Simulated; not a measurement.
**Re3Se: from a trial structure to a relaxed crystal**

All numbers below come from DFT PBE, scalar-relativistic, plane waves, PAW. Cutoff 420 eV, Γ-centred k mesh, Gaussian smearing, no spin polarisation in the final step.

Re3Se was placed on the Li3N structure type (P6/mmm, No. 191), with Se in place of N, Re in place of Li, at a guessed volume.

```
CELL_PARAMETERS angstrom
4.29521 0.00000 0.00000
-2.14761 3.71976 0.00000
0.00000 0.00000 4.53315
ATOMIC_POSITIONS crystal
Re 0.00000 0.00000 0.50000
Re 0.33333 0.66667 0.00000
Re 0.66667 0.33333 0.00000
Se 0.00000 0.00000 0.00000
```

Cell and atoms relax at zero pressure; the relaxation can't lower the symmetry of the start. After a coarse first stage the cell is made exact in the group found at 0.06 Å.

The zero of energy is the elements' standard structures at the same level; no fitted shifts are applied.

Q: Describe the relaxed structure.

A: It keeps P6/mmm (No. 191). The result has the Li3N structure. Conventional cell: a = 4.445 Å, c = 4.582 Å. Re on Wyckoff site b (1 atom of the primitive cell) has 2 Se at 2.29 Å; Re on Wyckoff site c (2 atoms of the primitive cell) is coordinated by 3 Re at 2.57 Å and 3 Se at 2.57 Å; around Se lie 2 Re at 2.29 Å and 6 Re at 2.57 Å.

```
Re Se
1.0
     4.44455    0.00000    0.00000
    -2.22228    3.84910    0.00000
     0.00000    0.00000    4.58174
Re Se
3 1
Cartesian
  0.0000 0.0000 2.2909
  0.0000 2.5661 0.0000
  2.2223 1.2830 0.0000
  0.0000 0.0000 0.0000
```

Q: What are its volume, energy, density and gap?

A: The volume per atom is 19.60 Å³. The density is 13.51 g/cm³. The energy over the elements is 2.07 eV/atom and the gap on the 12×12×10 mesh is 0 eV (a metal).

The final run used a 12×12×10 mesh on its 4-atom cell and 0.10 eV smearing. The k mesh leaves about 4 meV/atom of noise in metals. Spin–orbit coupling is left out. A structure relaxed within its symmetry needn't be a true minimum.

Cost: 3 runs of about 3.1 core-minutes in all, on Arm Neoverse N1 (shared hosts).